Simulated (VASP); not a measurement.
**Mg$_{2}$Sn in VASP 6.6.1, single-point calculation**

INCAR

```
EDIFF = 1E-7
PREC = Accurate
NSW = 0
ENCUT = 520
ISMEAR = -1
LREAL = .FALSE.
IBRION = -1
ISIF = 2
LWAVE = .FALSE.
NELM = 120
NBANDS = 16
LCHARG = .FALSE.
SIGMA = 0.02
NELECT = 17.5
GGA = 91
LASPH = .TRUE.
```

KPOINTS

```
KPOINTS created by Atomic Simulation Environment
0
Gamma
6 6 6
0 0 0
```

POSCAR

```
Sn Mg
 1.0000000000000000
    -0.0000000000000000    3.3799352820842841    3.3799352820842841
     3.3799352820842841    0.0000000000000000    3.3799352820842841
     3.3799352820842841    3.3799352820842841   -0.0000000000000000
 Sn  Mg
   1   2
Cartesian
  0.0000000000000000 -0.0000000000000000  0.0000000000000000
  1.6899676410421418  1.6899676410421418  1.6899676410421418
  5.0699029231264250  5.0699029231264250  5.0699029231264250
```

The recommended PBE PAW datasets give the neutral cell 18 valence electrons.

Command

```
mpirun -np 1 vasp_std
```

OSZICAR

```
N       E                     dE             d eps       ncg     rms          rms(c)
DAV:   1     0.907452297362E+02    0.90745E+02   -0.76379E+03   512   0.109E+03
DAV:   2    -0.175461099647E+01   -0.92500E+02   -0.89338E+02   536   0.286E+02
DAV:   3    -0.924527784947E+01   -0.74907E+01   -0.74422E+01   656   0.740E+01
DAV:   4    -0.945125500133E+01   -0.20598E+00   -0.20593E+00   656   0.131E+01
DAV:   5    -0.945910592080E+01   -0.78509E-02   -0.78506E-02   728   0.232E+00    0.288E+00
DAV:   6    -0.939701386954E+01    0.62092E-01   -0.59588E-02   672   0.178E+00    0.161E+00
DAV:   7    -0.935521035005E+01    0.41804E-01   -0.16249E-01   600   0.244E+00    0.298E-01
DAV:   8    -0.935491138137E+01    0.29897E-03   -0.11939E-02   624   0.655E-01    0.260E-01
DAV:   9    -0.935548325707E+01   -0.57188E-03   -0.20801E-03   632   0.478E-01    0.350E-02
DAV:  10    -0.935546243093E+01    0.20826E-04   -0.13124E-04   704   0.152E-01    0.224E-02
DAV:  11    -0.935541967844E+01    0.42752E-04   -0.10881E-04   608   0.101E-01    0.159E-02
DAV:  12    -0.935542213614E+01   -0.24577E-05   -0.17318E-05   592   0.257E-02    0.388E-03
DAV:  13    -0.935542209770E+01    0.38438E-07   -0.59377E-07   664   0.710E-03
   1 F= -.93554221E+01 E0= -.93540231E+01  d E =-.279797E-02
```

From OUTCAR

```
k-points           NKPTS =     16   k-points in BZ     NKDIM =     16   number of bands    NBANDS=     16

   NELECT =      17.5000    total number of electrons

   dimension x,y,z NGX =    36 NGY =   36 NGZ =   36
   dimension x,y,z NGXF=    72 NGYF=   72 NGZF=   72

  energy-cutoff  :      520.00
  volume of cell :       77.22
      direct lattice vectors                 reciprocal lattice vectors
     0.000000000  3.379935282  3.379935282    -0.147931827  0.147931827  0.147931827
     3.379935282  0.000000000  3.379935282     0.147931827 -0.147931827  0.147931827
     3.379935282  3.379935282  0.000000000     0.147931827  0.147931827 -0.147931827

 k-points in reciprocal lattice and weights: KPOINTS created by Atomic Simulation Env
   0.00000000  0.00000000  0.00000000       0.005
   0.16666667  0.00000000  0.00000000       0.037
   0.33333333  0.00000000  0.00000000       0.037
   0.50000000  0.00000000  0.00000000       0.019
   0.16666667  0.16666667  0.00000000       0.028
   0.33333333  0.16666667  0.00000000       0.111
   0.50000000  0.16666667  0.00000000       0.111
  -0.33333333  0.16666667  0.00000000       0.111
   ...

 E-fermi :   3.4502

 k-point     1 :       0.0000    0.0000    0.0000
  band No.  band energies     occupation
      1     -16.8944      2.00000
      2     -16.8944      2.00000
      3     -16.8944      2.00000
      4     -16.8534      2.00000
      5     -16.8534      2.00000
      6      -4.8301      2.00000
      7       4.2492      0.00000
      8       4.2492      0.00000
      9       4.2492      0.00000
     10       5.7744      0.00000
     11       6.5550      0.00000
     12       6.5550      0.00000
     13       6.5550      0.00000
     14       8.4254      0.00000
     15       9.8709      0.00000
     16       9.8709      0.00000

 k-point     2 :       0.1667    0.0000    0.0000
  band No.  band energies     occupation
      1     -16.8942      2.00000
      2     -16.8936      2.00000
      3     -16.8936      2.00000
      4     -16.8533      2.00000
      5     -16.8533      2.00000
      6      -4.6130      2.00000
      7       2.4611      2.00000
      8       3.9652      0.00000
      9       3.9652      0.00000
     10       5.7461      0.00000
     11       6.9675      0.00000
     12       6.9675      0.00000
     13       7.7543      0.00000
     14       8.8636      0.00000
     15       8.8636      0.00000
     16       9.3842      0.00000

 k-point     3 :       0.3333    0.0000    0.0000
  band No.  band energies     occupation
      1     -16.8939      2.00000
      2     -16.8920      2.00000
      3     -16.8920      2.00000
      4     -16.8530      2.00000
      5     -16.8530      2.00000
      6      -4.0450      2.00000
      7       0.4849      2.00000
      8       3.5860      0.00225
      9       3.5860      0.00225
     10       5.2138      0.00000
     11       6.8852      0.00000
     12       6.8852      0.00000
     13       8.7717      0.00000
     14       9.6336      0.00000
     15       9.6336      0.00000
     16       9.9354      0.00000

 ...

  Total       -3.0320578     -3.0320578     -3.0320578      0.0000000      0.0000000      0.0000000
  in kB      -62.9061206    -62.9061206    -62.9061206      0.0000000      0.0000000      0.0000000
  external PRESSURE =     -62.9061206 kB  Pullay stress =       0.0000000 kB

 POSITION                                       TOTAL-FORCE (eV/Angst)
 -----------------------------------------------------------------------------------
      0.00000      0.00000      0.00000        -0.000000      0.000000     -0.000000
      1.68997      1.68997      1.68997        -0.000000     -0.000000     -0.000000
      5.06990      5.06990      5.06990         0.000000      0.000000      0.000000
 -----------------------------------------------------------------------------------
    total drift:                               -0.000000      0.000000      0.000000

  FREE ENERGIE OF THE ION-ELECTRON SYSTEM (eV)
  ---------------------------------------------------
  free  energy   TOTEN  =        -9.3554220977 eV

  energy  without entropy=       -9.3526241244  energy(sigma->0) =       -9.35402311
```

It converged. Results: pressure -6.3 GPa.

The cell is charged and sits in a uniform background.

On sound settings PBE gives a gap of -0.16 eV on its mesh and a pressure of 0.9 GPa for the intended cell.

The run took about 20 s on one core of a shared host (Intel Xeon Platinum 8488C) and held 0.21 GiB at most.
